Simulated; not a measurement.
The cell is an 8-atom cell of SnGe3Te4 built on rhombohedral GeTe (relaxed group Cm); cell and atoms were relaxed with r2SCAN. It is monoclinic, Cm (No. 8); a = 12.361 Å, b = 8.530 Å, c = 4.469 Å, β = 93.8° in the conventional setting, 29.38 Å³ an atom. Around Ge lie 3 Te at 2.83–2.86 Å; around Te lie 3 Ge at 2.85–2.86 Å and 1 Sn at 3.31 Å; around Ge lie 3 Te at 2.81–2.85 Å; around Te lie 2 Ge at 2.81–2.83 Å and 2 Sn at 3.00–3.32 Å; around Sn lie 6 Te at 3.00–3.32 Å; around Te lie 2 Ge at 2.82 Å and 1 Sn at 3.01 Å.

3 runs of the program on this cell differ in the functional (and in the settings that go with it). Levels are in eV from each run's valence top; v1 is the last filled band, c1 the first empty one.

Run A, mean stress 0.0 GPa (compression positive):
```
point     v5     v3     v1    c1    c2    c3
    Γ  -1.97  -1.78   0.00  0.53  0.63  0.81
    C  -2.03  -1.62  -0.67  1.09  1.40  2.04
   Y₂  -2.05  -1.60  -0.98  1.29  1.34  1.62
```

Run B, mean stress -0.3 GPa (compression positive):
```
point     v5     v3     v1    c1    c2    c3
    Γ  -2.05  -1.84   0.00  0.72  0.85  1.06
    C  -2.11  -1.65  -0.66  1.36  1.67  2.34
   Y₂  -2.14  -1.65  -1.00  1.57  1.63  1.89
```

Run C, mean stress +0.9 GPa (compression positive):
```
point     v5     v3     v1    c1    c2    c3
    Γ  -1.73  -1.53  -0.02  0.41  0.59  0.78
    C  -1.86  -1.45  -0.55  1.03  1.32  1.95
   Y₂  -1.81  -1.46  -0.87  1.25  1.32  1.52
```

Problem. Match the runs to PBE, r2SCAN, HSE06.

Solution. A is r2SCAN, B is HSE06, C is PBE. In order of the gap: PBE 0.41, r2SCAN 0.53, HSE06 0.72 eV.

The calculation is spin-unpolarised, and the structure need not be a phase that has been made.

No spin-orbit coupling is included; it can move band edges with weight on the heavy atoms by tenths of an eV.

The stress of a hybrid is loosely converged in these runs.

The meshes of the hybrids are coarse, so their gaps aren't converged to the digits shown.

Wall-clock times with 8 atoms in the input: PBE band structure, 42 s on 2 threads; r2SCAN single point, 43 s on 2 threads; HSE06 single point, 76 s on one NVIDIA H100 GPU, with 2 threads; PBE relaxation, 1.9 min on 2 threads; r2SCAN relaxation, 3.7 min on 2 threads. They ran on 2 threads of AMD EPYC 7R13 (Zen 3), plus one NVIDIA H100 GPU for one of the runs. Launch command of the longest: `dft run input.yaml --threads 2 --pin off --max-ram 20275MiB --backend cpu --events-out ev --progress --plain --runs-dir out`. This isn't a like-for-like benchmark. The hosts were shared, and the program was a development build.
